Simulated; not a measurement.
## Re: the change of energy above lowest point and pressure with volume per atom

Equation of state of a cubic crystal from periodic Kohn-Sham density functional theory without spin; pressure of the converged LAPW basis. The results are calculated, by a development build.

Cell of the first row (space group Fm-3m, No. 225):
```
Re
1.0
      0.0000     1.9045     1.9045
      1.9045     0.0000     1.9045
      1.9045     1.9045     0.0000
Re
1
Direct
  0.00000 0.00000 0.00000
```

Settings of every row: formula Re; structure type fcc; functional r2SCAN; spin treatment none; k mesh 15x15x15; occupation method fermi-dirac; occupation width 0.1 eV; datasets all-electron LAPW; dirac shells Re 4p, Re 4d; dirac inner shells yes; nucleus point.

Limits: a cubic model structure, not a phase known at ambient conditions; no spin-orbit coupling, which can matter with elements this heavy.

| row | volume per atom (Å³) | energy above lowest point (meV/atom) | pressure (GPa) |
| --- | --- | --- | --- |
| 1 | 13.817 | 81.54 | 29.405 |
| 2 | 14.267 | 20.92 | 14.117 |
| 3 | 14.718 | 0 | 1.124 |
| 4 | 15.168 | ? | ? |
| 5 | 15.619 | 54.13 | -19.246 |

Question: what energy above lowest point and pressure should row 4 give?

Worked fit of energy above lowest point. Take u = (V_r/V)^(2/3) − 1 with V_r = 14.492 Å³ an atom, which is twice the finite (Eulerian) strain; such expansions in the strain, on which the Birch-Murnaghan equation of state is built, carry the rest volume and the bulk modulus. The shown rows have u = 0.03231, 0.01049, -0.01026, -0.0487. Least squares give energy above lowest point = 5.935 + 1010.9 × u + 41087.1 × u² meV/atom; a straight line predicts inner rows, each left out in turn, worse (root mean square 42 against 0.28 meV/atom). The rows lie off it by 0.05, -0.14, 0.11, -0.02 (root mean square 0.093 meV/atom). Its lowest point lies at u = -0.0123, or V = 14.76 Å³ an atom, and the curvature there gives the bulk modulus at fixed shape and fractions, B = (4/9)(1 + u)² E″(u)/V = 387 GPa. The withheld row has u = -0.02994, so the fit gives 5.935 + 1010.9 × (-0.02994) + 41087.1 × (-0.02994)² = 12.50 meV/atom.

The calculation gave 12.74 meV/atom. The fit lies 0.24 meV/atom (1.9 % of the value, 0.29 % of the column's range) below it; its largest miss of a shown row is 0.14 meV/atom.

Worked fit of pressure. Take u = (V_r/V)^(2/3) − 1 with V_r = 14.492 Å³ an atom, which is twice the finite (Eulerian) strain; such expansions in the strain, on which the Birch-Murnaghan equation of state is built, carry the rest volume and the bulk modulus. The shown rows have u = 0.03231, 0.01049, -0.01026, -0.0487. Least squares give pressure = 7.371 + 627.77 × u + 1669.16 × u² GPa; a straight line predicts inner rows, each left out in turn, worse (root mean square 1.7 against 0.047 GPa). The rows lie off it by 0.008, -0.023, 0.018, -0.003 (root mean square 0.015 GPa). The pressure vanishes at u = -0.0121, or V = 14.76 Å³ an atom, and there the bulk modulus at fixed shape and fractions is B = −V dP/dV = (2/3)(1 + u) dP/du = 387 GPa. The withheld row has u = -0.02994, so the fit gives 7.371 + 627.77 × (-0.02994) + 1669.16 × (-0.02994)² = -9.928 GPa.

The calculation gave -9.904 GPa. The fit lies 0.024 GPa (0.049 % of the column's range) below it; its largest miss of a shown row is 0.023 GPa.
